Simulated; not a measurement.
The calculation used an electronic-structure code, DFT PBE, scalar-relativistic, plane waves, PAW. All cells share a 420 eV cutoff and Γ-centred k meshes spaced at most about 0.3 Å⁻¹ (about 0.25 or finer for metals, 2π included). No spin polarisation.

These are static total energies at zero pressure.

Two relaxed structures of PtSeS3:

A.

```
Pt Se S
1.0
     4.65180    0.00000    0.00000
     0.00000    4.65180    0.00000
     0.00000    0.00000    5.05374
Pt Se S
1 1 3
Direct
  0.00000 0.00000 0.00184
  0.50000 0.50000 0.69941
  0.50000 0.00000 0.88625
  0.00000 0.50000 0.88625
  0.00000 0.00000 0.47024
```

B.

```
Pt Se S
1.0
     2.19420   -4.79317    0.00000
     2.19420    4.79317    0.00000
     0.00000    0.00000    5.71966
Pt Se S
1 1 3
Direct
  0.50000 0.50000 0.50000
  0.00000 0.00000 0.00000
  0.00000 0.00000 0.50000
  0.50000 0.00000 0.00000
  0.00000 0.50000 0.00000
```

Question: Which is lower in energy, and by how much?

Answer: A is lower, by 0.33 eV/atom. A has space group P4mm (No. 99), 21.9 Å³/atom and no gap on its mesh; B has space group Cmmm (No. 65), 24.1 Å³/atom and no gap. Counting S atoms around Pt and Se (those within 1.25 times the shortest such distance or 1.15 times the sum of covalent radii; a plus sign parts nearer from farther groups), A has Pt 5+1, Se 4 and B has Pt 2, Se 6. B holds S–S chains (shortest 2.19 Å); in A the shortest S–S distance is 3.14 Å. The denser one is the lower, and pressure would at first widen the difference. Even the lower one lies +0.27 eV/atom against the reference forms of the elements (uncorrected), so neither is stable at this level. Both come from invented guesses.

These runs have no spin–orbit coupling, which can matter for Pt. Cells relaxed within their symmetry can be saddle points.
